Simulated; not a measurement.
# BaO: the cell at several levels of theory

An exercise on one series of results from a longer session: the logs are not shown, and one member is left open.

The runs shown are made with an electronic-structure code. PAW datasets, plane waves, zero pressure. These are computed values for a spin-unpolarised cell that may be hypothetical; none is a measurement.

**Starting point**

The symmetry is P6_3/mmc (No. 194, hexagonal); a = 3.893 Å, c = 6.346 Å in the conventional setting, 20.82 Å³ an atom. Ba has 6 O at 2.75 Å; O has 6 Ba at 2.75 Å.

Structure file:

```cif
data_structure
_symmetry_space_group_name_H-M 'P6_3/mmc'
_symmetry_Int_Tables_number 194
_cell_length_a 3.8932
_cell_length_b 3.8932
_cell_length_c 6.3459
_cell_angle_alpha 90.000
_cell_angle_beta 90.000
_cell_angle_gamma 120.000
_cell_volume 83.30
loop_
_atom_site_label
_atom_site_type_symbol
_atom_site_symmetry_multiplicity
_atom_site_Wyckoff_symbol
_atom_site_fract_x
_atom_site_fract_y
_atom_site_fract_z
_atom_site_occupancy
Ba1 Ba 2 a 0.00000 0.00000 0.00000 1
O1 O 2 c 0.33333 0.66667 0.25000 1
```

Set-up of the first run:

input.yaml reads:

```yaml
crystal:
  lattice:
    - [3.89320035, 0.0, 0.0]
    - [-1.946600175, 3.3716104051, 0.0]
    - [0.0, 0.0, 6.3459165705]
  atoms:
    - { symbol: Ba, position: [0.0, 0.0, 0.0] }
    - { symbol: Ba, position: [0.0, 0.0, 0.5] }
    - { symbol: O, position: [0.3333333333, 0.6666666667, 0.25] }
    - { symbol: O, position: [0.6666666667, 0.3333333333, 0.75] }
kpoints:
  mp_grid: { grid: [12, 12, 4] }
hamiltonian:
  xc: pbe
scf:
  occupations: { method: fermi_dirac, width: 0.02 }
relax:
  f_tol: 0.005
  cell: {}
```

Among the steps run: Relaxation with PBE; r2SCAN: cell and atoms; Relaxation with PBEsol; Relaxation with LDA; HSE06: cell and atoms.

One table of the session follows, with a row left open; its other results are not shown here.

```
 level  a (Å)  c (Å)  volume (Å³/atom)
   PBE  3.835  6.757            21.517
r2SCAN      ?      ?                 ?
PBEsol  3.773  6.644            20.473
   LDA  3.732  6.569            19.812
 HSE06  3.806  6.705            21.031
```

**Question.** Estimate the row for r2SCAN.

The run gave: a (Å): 3.811; c (Å): 6.727; volume (Å³/atom): 21.155. In the column «a (Å)» it lies between HSE06 (3.806) and PBE (3.835).

The first relaxation changed the volume by +3.3 % from the start. LDA gives the smallest cell and PBE the largest; they differ by 8.6 % in volume, a mean of 2.8 % in length. The meshes differ: PBE 12×12×4, r2SCAN 12×12×4, PBEsol 12×12×4, LDA 12×12×4, HSE06 6×6×2.

Wall time of the runs with 4 atoms in the input: LDA relaxation, 15 s; PBE relaxation, 18 s; PBEsol relaxation, 21 s; r2SCAN relaxation, 32 s; HSE06 relaxation, 2.7 min. They ran on 2 threads (processor not recorded). The times give a sense of scale, and aren't a controlled comparison. The program was a development build.
